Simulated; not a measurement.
The calculation used DFT PBE, scalar-relativistic, plane waves, PAW. All cells share a 420 eV cutoff and Γ-centred k meshes spaced at most about 0.3 Å⁻¹ (about 0.25 or finer for metals, 2π included). Spin is collinear in cells that carry moments; the others ran without spin or lost their moments.

Each guess is relaxed in cell and atoms at zero pressure, on a coarse mesh first where it starts far from rest and then on a converged one. The steps can't lower the symmetry of the start, but it can rise. Energies are static (0 K, no zero-point motion).

Two unrelaxed guesses for TaBrF4:

Guess 1.

```
CELL_PARAMETERS angstrom
3.82020 0.00000 0.00000
0.00000 3.82020 0.00000
0.00000 0.00000 5.40254
ATOMIC_POSITIONS crystal
Ta 0.00000 0.00000 0.00000
Br 0.50000 0.50000 0.50000
F 0.50000 0.00000 0.72658
F 0.00000 0.50000 0.27342
F 0.50000 0.00000 0.27342
F 0.00000 0.50000 0.72658
```

Guess 2.

```
CELL_PARAMETERS angstrom
0.00000 3.53590 3.53590
3.53590 0.00000 3.53590
3.53590 3.53590 0.00000
ATOMIC_POSITIONS crystal
Ta 0.50000 0.50000 0.50000
Br 0.75000 0.75000 0.75000
F 0.12613 0.12613 0.62160
F 0.62160 0.12613 0.12613
F 0.12613 0.12613 0.12613
F 0.12613 0.62160 0.12613
```

Question: Do they relax into the same structure? If not, which is lower?

Answer: No. Guess 1 ends lower, by 1.45 eV/atom. Guess 1: P4/mmm at 13.1 Å³/atom → P4/mmm at 18.9 Å³/atom; Guess 2: F-43m at 14.7 Å³/atom → F-43m at 10.9 Å³/atom. Counting Br or F atoms around Ta (for each partner element, those within 1.25 times its shortest distance or 1.15 times the sum of covalent radii, where it is the nearest in units of that sum or under 1.3; a plus sign parts groups by distance over the sum of covalent radii), the end of guess 1 has Ta 8 and the end of guess 2 has Ta 4+12. End of guess 1. Conventional cell: a = 3.508 Å, c = 9.226 Å. Ta is surrounded by 8 F at 2.09 Å; Br has 4 Br at 3.51 Å and 8 F at 3.90 Å (long against covalent radii, as for large ions); F has 2 Ta at 2.09 Å, 1 F at 2.26 Å, 4 F at 2.48 Å, 4 F at 3.36 Å, 4 F at 3.51 Å and 2 Br at 3.90 Å. End of guess 2. Conventional cell: a = 6.405 Å. Ta is surrounded by 12 F at 2.65 Å and 4 Br at 2.77 Å; around Br lie 12 F at 2.66 Å and 4 Ta at 2.77 Å; around F lie 6 F at 2.24–2.29 Å, 3 Ta at 2.65 Å and 3 Br at 2.66 Å.

Ends held by symmetry can be saddle points. Neither end is the lowest form computed: that has space group P4/mmm (No. 123) and lies 67 meV/atom below the better end. No dispersion correction is applied, so the spacing and binding between layers, chains or molecules are poorly described (P4/mmm), and this can change margins and order among such cells. These runs have no spin–orbit coupling, which can matter for Ta. The magnetic state reached may not be the lowest. Some structure types and database cells were kept out of the candidates from the start, so a known form may be missing.
